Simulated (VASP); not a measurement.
# BN (F-43m) in VASP: a series of runs

The runs below take BN through single point, relaxation of cell and atoms, with PBE.

Everything below comes from runs of VASP 6.6.1. Logs are shortened: lines on timing, memory, paths and dates and some standing lists are left out, and cuts for length are marked.

**What was measured.**

A printed reference work, monograph reports, for a bulk crystal of BN at 300 K: band gap 6.4 eV (indirect).

The results are compared with them further down.

### 1 The cell of the first run

Symmetry: F-43m, No. 216, cubic system. The conventional cell has a = 3.625 Å, b = 3.625 Å, c = 3.625 Å, α = 90.00°, β = 90.00°, γ = 90.00°. B (site symmetry -43m) has 4 N at 1.57 Å within 2.1 Å. N (site symmetry -43m) has 4 B at 1.57 Å within 2.1 Å.

### 2 Single point, PBE

Contents of INCAR:

```
ALGO = Normal ; EDIFF = 1E-6
ENCUT = 600 ; GGA = PE
GGA_COMPAT = False ; ISIF = 2
ISMEAR = 0 ; LASPH = True
LCHARG = False ; LREAL = False
LWAVE = False ; NBANDS = 11
NELM = 120 ; PREC = Accurate
SIGMA = 0.02
```

Contents of KPOINTS:

```
k-points
0
Gamma
  16 16 16
```

Contents of POSCAR:

```
BN
1.0
    0.0000000000      1.8123375344      1.8123375344
    1.8123375344      0.0000000000      1.8123375344
    1.8123375344      1.8123375344      0.0000000000
B N
1 1
Direct
    0.0000000000      0.0000000000      0.0000000000
    0.2500000000      0.2500000000      0.2500000000
```

Potentials or basis: VASP PAW PBE potentials, release 64 (B, N).

Started as:

```
> cat potpaw_PBE.64/B/POTCAR potpaw_PBE.64/N/POTCAR > POTCAR
> mpirun -np 1 vasp_std > vasp.out
```

OUTCAR:

```text
EDIFF = 1E-6
   ENCUT = 600
   GGA = PE
   ISIF = 2
   ISMEAR = 0
   LASPH = True
   LREAL = False
   NELM = 120
   PREC = Accurate

 ion  position               nearest neighbor table
   1  0.000  0.000  0.000-   2 1.57   2 1.57   2 1.57   2 1.57
   2  0.250  0.250  0.250-   1 1.57   1 1.57   1 1.57   1 1.57

  LATTYP: Found a face centered cubic cell.
 ALAT       =     3.6246750688

  Lattice vectors:

 A1 = (   0.0000000000,   1.8123375344,   1.8123375344)
 A2 = (   1.8123375344,   0.0000000000,   1.8123375344)
 A3 = (   1.8123375344,   1.8123375344,   0.0000000000)

Analysis of symmetry for initial positions (statically):
=====================================================================
 Subroutine PRICEL returns:
 Original cell was already a primitive cell.

 Routine SETGRP: Setting up the symmetry group for a
 face centered cubic supercell.

 Subroutine GETGRP returns: Found 24 space group operations
 (whereof 24 operations were pure point group operations)
 out of a pool of 48 trial point group operations.

The static configuration has the point symmetry T_d .

Analysis of symmetry for dynamics (positions and initial velocities):
=====================================================================
 Subroutine PRICEL returns:
 Original cell was already a primitive cell.

 Routine SETGRP: Setting up the symmetry group for a
 face centered cubic supercell.

 Subroutine GETGRP returns: Found 24 space group operations
 (whereof 24 operations were pure point group operations)
 out of a pool of 48 trial point group operations.

The dynamic configuration has the point symmetry T_d .

 Subroutine INISYM returns: Found 24 space group operations
 (whereof 24 operations are pure point group operations),
 and found     1 'primitive' translations

----------------------------------------------------------------------------------------

                                     Primitive cell

  volume of cell :      11.9055

  direct lattice vectors                    reciprocal lattice vectors
     0.000000000  1.812337534  1.812337534    -0.275886798  0.275886798  0.275886798
     1.812337534  0.000000000  1.812337534     0.275886798 -0.275886798  0.275886798
     1.812337534  1.812337534  0.000000000     0.275886798  0.275886798 -0.275886798

  length of vectors
     2.563032321  2.563032321  2.563032321     0.477849952  0.477849952  0.477849952

  position of ions in fractional coordinates (direct lattice)
     0.000000000  0.000000000  0.000000000
     0.250000000  0.250000000  0.250000000

  ion indices of the primitive-cell ions
   primitive index   ion index
                 1           1
                 2           2

----------------------------------------------------------------------------------------

 KPOINTS: k-points

Automatic generation of k-mesh.
 Grid dimensions read from file:
 generate k-points for:   16   16   16

 Generating k-lattice:

  Cartesian coordinates                     Fractional coordinates (reciprocal lattice)
    -0.017242925  0.017242925  0.017242925     0.062500000  0.000000000  0.000000000
     0.017242925 -0.017242925  0.017242925     0.000000000  0.062500000  0.000000000
     0.017242925  0.017242925 -0.017242925     0.000000000  0.000000000  0.062500000

  Length of vectors
     0.029865622  0.029865622  0.029865622

  Shift w.r.t. Gamma in fractional coordinates (k-lattice)
     0.000000000  0.000000000  0.000000000

 Subroutine IBZKPT returns following result:
 ===========================================

 Found    145 irreducible k-points:

 Following reciprocal coordinates:
            Coordinates               Weight
  0.000000  0.000000  0.000000      1.000000
  0.062500  0.000000  0.000000      8.000000
  0.125000  0.000000  0.000000      8.000000
  0.187500  0.000000  0.000000      8.000000
  0.250000  0.000000  0.000000      8.000000
  0.312500  0.000000  0.000000      8.000000
[... 16 lines left out ...]
 -0.125000  0.062500  0.000000     24.000000
 -0.062500  0.062500  0.000000     12.000000
 [... further k-points ...]
   k-points           NKPTS =    145   k-points in BZ     NKDIM =    145   number of bands    NBANDS=     11
   number of dos      NEDOS =    301   number of ions     NIONS =      2
   total plane-waves  NPLWV =   8000
   dimension x,y,z NGX =    20 NGY =   20 NGZ =   20
   dimension x,y,z NGXF=    40 NGYF=   40 NGZF=   40
   ions per type =               1   1
   NGX,Y,Z   is equivalent  to a cutoff of  12.97, 12.97, 12.97 a.u.
   NGXF,Y,Z  is equivalent  to a cutoff of  25.95, 25.95, 25.95 a.u.
 SYSTEM =  unknown system
   PREC   = accura    normal or accurate (medium, high low for compatibility)
   ISTART =      0    job   : 0-new  1-cont  2-samecut
   ICHARG =      2    charge: 1-file 2-atom 10-const
   ISPIN  =      1    spin polarized calculation?
   LNONCOLLINEAR =      F non collinear calculations
   LSORBIT =      F    spin-orbit coupling
   LASPH  =      T    aspherical Exc in radial PAW
   ENCUT  =  600.0 eV  44.10 Ry    6.64 a.u.   5.12  5.12  5.12*2*pi/ulx,y,z
   NELM   =    120;   NELMIN=  2; NELMDL= -5     # of ELM steps
   EDIFF  = 0.1E-05   stopping-criterion for ELM
   LREAL  =      F    real-space projection
   EDIFFG = 0.1E-04   stopping-criterion for IOM
   NSW    =      0    number of steps for IOM
   IBRION =     -1    ionic relax: 0-MD 1-quasi-New 2-CG
   NFREE  =      0    steps in history (QN), initial steepest desc. (CG)
   ISIF   =      2    stress and relaxation
   ISYM   =      2    0-nonsym 1-usesym 2-fastsym
   POTIM  = 0.5000    time-step for ionic-motion
   TEBEG  =    0.0;   TEEND  =   0.0 temperature during run
   PSTRESS=    0.0 pullay stress
   NELECT =       8.0000    total number of electrons
   NUPDOWN=      -1.0000    fix difference up-down
   EMIN   =  10.00;   EMAX   =-10.00  energy-range for DOS
   EFERMI =   0.00;   METHOD = LEGACY
   ISMEAR =     0;   SIGMA  =   0.02  broadening in eV -4-tet -1-fermi 0-gaus
   EFERMI_NEDOS =   21; number of points for ismear=-14 and -15
   IALGO  =     38    algorithm
   IMIX   =      4    mixing-type and parameters
     AMIX     =   0.40;   BMIX     =  1.00
     AMIX_MAG =   1.60;   BMIX_MAG =  1.00
  volume/ion in A,a.u.               =       5.95        40.17
  Fermi-wavevector in a.u.,A,eV,Ry     =   1.433912  2.709700 27.974977  2.056103
  Thomas-Fermi vector in A             =   2.553378
   LORBIT       =      0    0 simple, 1 ext, 2 COOP (PROOUT), +10 PAW based schemes
   GGA     = PE    functional components
   LHFCALC =     F    Hartree Fock is set to
   AEXX    =    0.0000 exact exchange contribution
   IVDW    =     0    specifies the selected vdW correction
   LEPSILON=     F    determine dielectric tensor
   LRPA    =     F    only Hartree local field effects (RPA)
 non-spin polarized calculation
 Gauss-broadening in eV      SIGMA  =   0.02
  energy-cutoff  :      600.00
  volume of cell :       11.91
 maximum number of plane-waves:       415
   NGX = 11   NGY = 11   NGZ = 11

 number of electron       7.9999999 magnetization

 Free energy of the ion-electron system (eV)
  ---------------------------------------------------
  ext. energy  EPLUGINS =         0.00000000
  ---------------------------------------------------
  free energy    TOTEN  =       -17.45460293 eV

  energy without entropy =      -17.45460293  energy(sigma->0) =      -17.45460293

 E-fermi :   7.5228     XC(G=0): -12.7826

 val. band max:        7.3040906856   @ k =   0.0000   0.0000   0.0000
 cond. band min:      11.7550440210   @ k =   0.5000   0.5000   0.0000
 fundamental gap:      4.4509533354
 Fermi energy:         7.5227655694

 k-point     1 :       0.0000    0.0000    0.0000
  band No.  band energies     occupation
      1     -12.8358      2.00000
      2       7.3041      2.00000
      3       7.3041      2.00000
      4       7.3041      2.00000
      5      16.0857      0.00000
      6      16.0857      0.00000
      7      16.0857      0.00000
      8      17.5239      0.00000
      9      31.9061      0.00000
     10      34.9730      0.00000
     11      34.9730      0.00000

 k-point     2 :       0.0625    0.0000    0.0000
  band No.  band energies     occupation
      1     -12.7412      2.00000
      2       6.7745      2.00000
      3       7.2009      2.00000
      4       7.2009      2.00000
      5      16.2113      0.00000
      6      16.2428      0.00000
      7      16.2428      0.00000
      8      17.8503      0.00000
      9      31.8025      0.00000
     10      33.3152      0.00000
     11      33.3152      0.00000

 k-point     3 :       0.1250    0.0000    0.0000
  band No.  band energies     occupation
      1     -12.4594      2.00000
      2       5.4386      2.00000
      3       6.9273      2.00000
      4       6.9273      2.00000
      5      16.4328      0.00000
      6      16.6515      0.00000
      7      16.6515      0.00000
      8      18.7187      0.00000
      9      31.4870      0.00000
     10      31.8764      0.00000
     11      31.8764      0.00000

 k-point     4 :       0.1875    0.0000    0.0000
  band No.  band energies     occupation
      1     -11.9969      2.00000
      2       3.7081      2.00000
      3       6.5628      2.00000
      4       6.5629      2.00000
      5      16.6524      0.00000
      6      17.1580      0.00000
      7      17.1580      0.00000
      8      19.7869      0.00000
      9      31.0166      0.00000
     10      31.0166      0.00000
     11      31.0432      0.00000
[... 239 lines left out ...]
 k-point    22 :      -0.1875    0.0625    0.0000
  band No.  band energies     occupation
      1     -11.7235      2.00000
      2       3.0938      2.00000
      3       5.7445      2.00000
      4       6.6816      2.00000
      5      16.8939      0.00000
      6      17.0925      0.00000
      7      17.7385      0.00000
      8      20.1470      0.00000
      9      29.6699      0.00000
     10      30.0305      0.00000
     11      33.0870      0.00000

 k-point    23 :      -0.1250    0.0625    0.0000
  band No.  band energies     occupation
      1     -12.2421      2.00000
      2       4.8263      2.00000
      3       6.1711      2.00000
      4       7.0139      2.00000
      5      16.5879      0.00000
      6      16.6251      0.00000
      7      17.2808      0.00000
      8      19.2006      0.00000
      9      30.3168      0.00000
     10      30.5166      0.00000
     11      33.3042      0.00000

 k-point    24 :      -0.0625    0.0625    0.0000
  band No.  band energies     occupation
      1     -12.5842      2.00000
      2       6.1812      2.00000
      3       6.6758      2.00000
      4       7.2089      2.00000
      5      16.2941      0.00000
      6      16.2953      0.00000
      7      16.7690      0.00000
      8      18.3275      0.00000
      9      31.2932      0.00000
     10      31.5669      0.00000
     11      33.5162      0.00000

 [... further k-points ...]

------------------------ aborting loop because EDIFF is reached ----------------------------------------

  FORCE on cell =-STRESS in cart. coord.  units (eV):
  Direction    XX          YY          ZZ          XY          YZ          ZX
  --------------------------------------------------------------------------------------
  -------------------------------------------------------------------------------------
  Total       -0.0019675     -0.0019675     -0.0019675     -0.0000000      0.0000000     -0.0000000
  in kB       -0.2647818     -0.2647818     -0.2647818     -0.0000000      0.0000000     -0.0000000
  external PRESSURE =      -0.2647818 kB  Pullay stress =       0.0000000 kB

 VOLUME and BASIS-vectors are now :
 -----------------------------------------------------------------------------
  energy-cutoff  :      600.00
  volume of cell :       11.91
      direct lattice vectors                 reciprocal lattice vectors
     0.000000000  1.812337534  1.812337534    -0.275886798  0.275886798  0.275886798
     1.812337534  0.000000000  1.812337534     0.275886798 -0.275886798  0.275886798
     1.812337534  1.812337534  0.000000000     0.275886798  0.275886798 -0.275886798

 POSITION                                       TOTAL-FORCE (eV/Angst)
 -----------------------------------------------------------------------------------
      0.00000      0.00000      0.00000        -0.000000     -0.000000     -0.000000
      0.90617      0.90617      0.90617         0.000000      0.000000      0.000000
 -----------------------------------------------------------------------------------
    total drift:                                0.000000      0.000000      0.000000

  FREE ENERGIE OF THE ION-ELECTRON SYSTEM (eV)
  ---------------------------------------------------
  free  energy   TOTEN  =       -17.4546029298 eV

  energy  without entropy=      -17.4546029298  energy(sigma->0) =      -17.45460293
```

It took 15 s on 1 thread of Intel Xeon (Emerald Rapids), shared host; peak memory 0.13 GiB.

What came out:

```yaml
Free_energy: -17.4546 eV
Pressure: 0.0 GPa
Band_gap_on_the_k_mesh: 4.45 eV (least direct gap 8.78 eV)
```

Levels at points of the mesh, in eV from the valence-band top:
| k point | band 2 | band 3 | band 4 | band 5 | band 6 | band 7 |
| --- | --- | --- | --- | --- | --- | --- |
| (0.00, 0.00, 0.00) | 0.00 | 0.00 | 0.00 | 8.78 | 8.78 | 8.78 |
| (0.50, 0.00, 0.00) | -10.62 | -1.93 | -1.93 | 10.04 | 10.66 | 10.66 |
| (0.50, 0.50, 0.00) | -8.86 | -4.86 | -4.86 | 4.45 | 9.19 | 17.80 |

### 3 Relaxation of cell and atoms, PBE

This run uses another cell than the first one, of 5.91 Å³/atom.

Contents of INCAR:

```
SYSTEM = BN
  ALGO = Normal
  EDIFF = 1E-7
  EDIFFG = -0.002
  ENCUT = 600
  GGA = PE
  GGA_COMPAT = .False.
  IBRION = 2
  ISIF = 3
  ISMEAR = 0
  LASPH = .True.
  LCHARG = .False.
  LREAL = .False.
  LWAVE = .False.
  NELM = 120
  NELMIN = 4
  NSW = 100
  PREC = Accurate
  SIGMA = 0.02
```

Contents of KPOINTS:

```
k-points
0
Gamma
  16 16 16
  0 0 0
```

Contents of POSCAR:

```
BN
1.0
    0.0000000000      1.8075000000      1.8075000000
    1.8075000000      0.0000000000      1.8075000000
    1.8075000000      1.8075000000      0.0000000000
B N
1 1
Direct
    0.0000000000      0.0000000000      0.0000000000
    0.2500000000      0.2500000000      0.2500000000
```

Potentials or basis: VASP PAW PBE potentials, release 64 (B, N).

Started as:

```
> cat potpaw_PBE.64/B/POTCAR potpaw_PBE.64/N/POTCAR > POTCAR
> mpirun -np 1 vasp_std > vasp.out
```

Wall time 25 s (1 thread of Intel Xeon 8481C, shared host); peak memory 0.13 GiB.

Results (log left out):

* Free energy: -17.4543 eV
* Relaxed volume: 5.95 Å³/atom
* Relaxed cell: a = 2.563 Å, b = 2.563 Å, c = 2.563 Å, α = 60.00°, β = 60.00°, γ = 60.00°
* Space group after relaxing (to 0.1 Å): F-43m (No. 216)
* Energy gained by relaxing: 0.4 meV/atom
* Ionic steps: 3
* Pressure after relaxing: 0.0 GPa
* Band gap on the k mesh: 4.45 eV (least direct gap 8.78 eV)

Step by step:
```tsv
step	energy change (eV)	largest force (eV/Å)	pressure (GPa)	volume (Å³)
1	0.0000	0.0000	3.01	11.81
2	0.0000	0.0000	-2.96	12.00
3	-0.0009	0.0000	0.01	11.90
```

Final structure:
```yaml
crystal:
  lattice:
    - [0.00000, 1.81228, 1.81228]
    - [1.81228, 0.00000, 1.81228]
    - [1.81228, 1.81228, 0.00000]
  atoms:
    - { symbol: B, position: [0.00000, 0.00000, 0.00000] }
    - { symbol: N, position: [0.25000, 0.25000, 0.25000] }
```

Levels at points of the mesh, in eV from the valence-band top:
```
           k point  band 1  band 2  band 3  band 4  band 5  band 6  band 7  band 8
(0.00, 0.00, 0.00)  -20.14    0.00    0.00    0.00    8.78    8.78    8.78   10.22
(0.50, 0.00, 0.00)  -15.96  -10.62   -1.93   -1.93   10.04   10.66   10.66   15.18
(0.50, 0.50, 0.00)  -14.61   -8.86   -4.86   -4.86    4.45    9.19   17.80   17.80
```

A k mesh can miss the band edges. A hybrid or GW would open this gap; PBE tends to underestimate it.

### 4 How close it comes

Step 2. A measured gap of BN is 6.4 eV (indirect; 300 K; a printed reference work, monograph); the calculated 4.45 eV misses it by -1.95 eV. The value is that of PBE on a finite k mesh, which can miss the band edges, without temperature or zero-point motion. Semilocal functionals fall short of measured gaps as a rule.
